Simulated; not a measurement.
Theory: DFT PBE, scalar-relativistic, plane waves, PAW. Settings: cutoff 420 eV, Γ-centred meshes spaced at most about 0.3 Å⁻¹, and about 0.25 Å⁻¹ or finer for metals (2π included), Gaussian smearing. Collinear spin in cells that started with moments and kept them past the coarse steps, no spin elsewhere.

Each of these unrelaxed guesses is relaxed in cell and atoms within its symmetry. A guess keeps its type if space group and coordination stay and the shape of the cell changes little (axis ratios within about 15 %, angles within 6°); the volume may change.

1. BeHg

```cif
data_structure
_symmetry_space_group_name_H-M 'P-3m1'
_symmetry_Int_Tables_number 164
_cell_length_a 4.1443
_cell_length_b 4.1443
_cell_length_c 6.1460
_cell_angle_alpha 90.000
_cell_angle_beta 90.000
_cell_angle_gamma 120.000
_cell_volume 91.42
loop_
_atom_site_label
_atom_site_type_symbol
_atom_site_symmetry_multiplicity
_atom_site_Wyckoff_symbol
_atom_site_fract_x
_atom_site_fract_y
_atom_site_fract_z
_atom_site_occupancy
Be1 Be 2 d 0.66667 0.33333 0.67713 1
Hg1 Hg 2 d 0.66667 0.33333 0.93719 1
```

2. K2ZrF5 (collinear spin from parallel moments)

```cif
data_structure
_symmetry_space_group_name_H-M 'P-4m2'
_symmetry_Int_Tables_number 115
_cell_length_a 5.1557
_cell_length_b 5.1557
_cell_length_c 6.3782
_cell_angle_alpha 90.000
_cell_angle_beta 90.000
_cell_angle_gamma 90.000
_cell_volume 169.54
loop_
_atom_site_label
_atom_site_type_symbol
_atom_site_symmetry_multiplicity
_atom_site_Wyckoff_symbol
_atom_site_fract_x
_atom_site_fract_y
_atom_site_fract_z
_atom_site_occupancy
K1 K 2 g 0.00000 0.50000 0.63406 1
Zr1 Zr 1 d 0.00000 0.00000 0.50000 1
F1 F 2 g 0.00000 0.50000 0.16664 1
F2 F 2 e 0.00000 0.00000 0.23627 1
F3 F 1 b 0.50000 0.50000 0.00000 1
```

3. Cd2Hg3O5

```cif
data_structure
_symmetry_space_group_name_H-M 'I4/mmm'
_symmetry_Int_Tables_number 139
_cell_length_a 3.6676
_cell_length_b 3.6676
_cell_length_c 25.9338
_cell_angle_alpha 90.000
_cell_angle_beta 90.000
_cell_angle_gamma 90.000
_cell_volume 348.84
loop_
_atom_site_label
_atom_site_type_symbol
_atom_site_symmetry_multiplicity
_atom_site_Wyckoff_symbol
_atom_site_fract_x
_atom_site_fract_y
_atom_site_fract_z
_atom_site_occupancy
Cd1 Cd 4 e 0.50000 0.50000 0.20000 1
Hg1 Hg 4 e 0.50000 0.50000 0.40000 1
Hg2 Hg 2 b 0.50000 0.50000 0.00000 1
O1 O 2 a 0.00000 0.00000 0.00000 1
O2 O 4 e 0.50000 0.50000 0.10000 1
O3 O 4 e 0.00000 0.00000 0.20000 1
```

Q: Which guesses survive the relaxation?

A: Guess 3 keeps its type.

```csv
guess,kept,start group,end group,V start (Å³/atom),V end,"b/a and c/a, end over start",nearest neighbours start,nearest neighbours end
1,no,P-3m1,P-3m1,22.9,17.3,"1.00, 0.96","Be 1, Hg 1","Be 7, Hg 4"
2,no,P-4m2,P-4m2,21.2,23.2,"1.00, 1.91","F 1/4/5, K 5, Zr 2","F 1/2/4, K 4, Zr 6"
3,yes,I4/mmm,I4/mmm,17.4,14.4,"1.00, 1.04","Cd 6, Hg 6, O 6","Cd 6, Hg 6, O 6"
```

Neighbours count within 15 % of an atom's shortest distance; end groups are read at 0.02 Å (0.05 Å in metals).

Spin–orbit coupling, which can matter for Hg, is left out. Another magnetic order may lie lower. Cells relaxed within their symmetry can be saddle points.

In counts of neighbours, a slash parts the counts of unlike sites.

Time and hardware: 3 of the runs behind this (PBE cell relaxation; inputs of 4 to 10 atoms) needed 32 s to 15 min of wall time each, on 1 to 4 threads of various Arm Neoverse and Intel Xeon processors. Launch command of the longest: `dft run input.yaml --threads 1 --pin off --max-ram 2560MiB --backend cpu --events-out ev --progress --plain --runs-dir out`. The hosts were shared, so the times are rough. The program was a development build.
